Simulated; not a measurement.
The elements of this relaxed trial crystal are hidden behind letters.

```
lattice vectors (Å)
   1.3542    0.7818    9.3700
  -1.3542    0.7818    9.3700
   0.0000   -1.5637    9.3700
fractional positions
X 0.4505 0.4505 0.4505
X 0.5495 0.5495 0.5495
Z 0.9568 0.9568 0.9568
Z 0.0432 0.0432 0.0432
```

Computed with an electronic-structure code, DFT PBE, scalar-relativistic, plane waves, PAW. The final run on the 4-atom cell used 420 eV, a Γ-centred 18×18×18 mesh, 0.10 eV smearing and no spin polarisation.

* Space group: R-3m (No. 166)
* Conventional cell: a = 2.708 Å, c = 28.110 Å
* Volume per atom: 14.88 Å³
* Density: 5.05 g/cm³
* Formation energy: +0.11 eV/atom
* Gap on the 18×18×18 mesh of the 4-atom cell: 0 eV (a metal)

Energies are uncorrected and count from the elements' standard states at the same level.

**Question.** X is a p-block element of period 3 and Z is a d-block element of period 4. Which elements are they?

**Answer.** X = Al, Z = Cu, so the formula is AlCu. Density times volume gives a mean mass of 5.05 × 14.88/1.6605 = 45.3 u per atom, and this set has 45.3 u. Around Al lie 3 Cu at 2.60 Å and 7 Al at 2.71–2.78 Å; Cu has 1 Cu at 2.43 Å, 3 Al at 2.60 Å and 6 Cu at 2.71 Å. Other sets within the hints have nearly the same mass, so mass alone doesn't settle it; this one was computed.

A structure relaxed within its symmetry needn't be a true minimum.

Wall times with 4 atoms in the input, where recorded: PBE single point, 7.8 s; PBE cell relaxation (2 runs), 3 to 12 min each. They ran on one thread of Arm Neoverse N1. Launch command: `dft run input.yaml --threads 1 --pin off --max-ram 2560MiB --backend cpu --events-out ev --progress --plain --runs-dir out`. This isn't a like-for-like benchmark. The hosts were shared, and the program was a development build.
